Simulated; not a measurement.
The system is CrN.

```
Cr N
1.0
     2.89625    0.00000    0.00000
    -1.44812    2.50822    0.00000
     0.00000    0.00000    2.82659
Cr N
1 1
Direct
  0.00000 0.00000 0.00000
  0.66667 0.33333 0.50000
```

The cell comes from a database or a generator and needn't be the stable form of this composition.

Program: an electronic-structure code. Alike in all runs: task single point; potentials or basis built-in PAW; cell as given; k mesh 7 × 7 × 7; smearing gaussian 0.05 eV.

Question: Order these runs on this cell by their pressure, lowest first.
A. level r2SCAN+U; spin collinear, ferromagnetic start; U Cr d U = 2 eV; cutoff (eV) 500
B. level r2SCAN+U; spin collinear, ferromagnetic start; U Cr d U = 8 eV; fixed moment (μB) 3; cutoff (eV) 500
C. level LDA+U; spin collinear, random start; U Cr d U = 4 eV; cutoff (eV) 420

Answer: C (-18.0 GPa), A (-11.1 GPa), B (9.7 GPa).

Caveats: the magnetic or orbital state may not be the lowest; a cell with one magnetic atom can't hold antiferromagnetic order, which such compounds often take; the PAW data sets come from PBE, with cores solved anew for the run's functional, which leaves a small shift of forces and pressure; the total moment is fixed, so each spin has its own Fermi level (some runs); the thresholds are loose for stress (some runs).

Wall-clock times with 2 atoms in the input: r2SCAN+U single point (2 runs), 6.4 to 25 s each; LDA+U single point, 16 s. They ran on 2 threads of Arm Neoverse V1. The times give a sense of scale, and aren't a controlled comparison. The hosts were shared, so the times are rough. The program was a development build.
